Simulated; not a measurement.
The calculation used DFT PBE, scalar-relativistic, plane waves, PAW. Settings: cutoff 420 eV, Γ-centred meshes spaced at most about 0.3 Å⁻¹, and about 0.25 Å⁻¹ or finer for metals (2π included), Gaussian smearing. No spin polarisation.

Each guess is relaxed in cell and atoms at zero pressure, on a coarse mesh first where it starts far from rest and then on a converged one. The steps can't lower the symmetry of the start, but it can rise. Energies are static (0 K, no zero-point motion).

Two unrelaxed guesses for Te2O:

A.

```
Te O
1.0
     3.82123    0.00000    0.00000
    -1.91062    3.30929    0.00000
     0.00000    0.00000    6.13211
Te O
2 1
Direct
  0.33333 0.66667 0.25212
  0.66667 0.33333 0.74788
  0.00000 0.00000 0.50000
```

B.

```
Te O
1.0
     6.17064    0.00000    0.00000
     0.00000    6.17064    0.00000
     0.00000    0.00000    3.96976
Te O
4 2
Direct
  0.69568 0.69568 0.50000
  0.80432 0.19568 0.00000
  0.19568 0.80432 0.00000
  0.30432 0.30432 0.50000
  0.50000 0.50000 0.00000
  0.00000 0.00000 0.50000
```

Question: Which guess leads to the lower structure, and by how much?

Answer: A ends lower, by 98 meV/atom. A: P-3m1 at 25.8 Å³/atom → P-3m1 (anti-cadmium iodide type) at 21.2 Å³/atom; B: P4_2/mnm at 25.2 Å³/atom → P4_2/mnm at 25.3 Å³/atom. Counting O atoms around Te (those within 1.25 times the shortest such distance or 1.15 times the sum of covalent radii, 1.27 where that leaves under three; the shortest distance is added where it exceeds 1.18 times the sum of covalent radii), the end of A has Te 3 from 2.7 Å and the end of B has Te 1. The end of A holds Te–Te nets (shortest 2.94 Å); the end of B holds Te–Te chains (shortest 3.03 Å). End of A. Conventional cell: a = 3.905 Å, c = 4.817 Å. Te has 3 O at 2.69 Å and 3 Te at 2.94 Å; O is surrounded by 6 Te at 2.69 Å. End of B. Conventional cell: a = 7.082 Å, c = 3.031 Å. Te is surrounded by 1 O at 2.02 Å and 2 Te at 3.03 Å; around O lie 2 Te at 2.02 Å.

Ends held by symmetry can be saddle points. Neither end is the lowest form computed: that has space group P4/nmm (No. 129) and lies 190 meV/atom below the better end. Weakly bound directions are ill-defined at this level, which has no dispersion term (P4_2/mnm), and this can change margins and order among such cells. These runs have no spin–orbit coupling, which can matter for Te. Some candidate types were left out of the draw beforehand, so a known form may be missing.
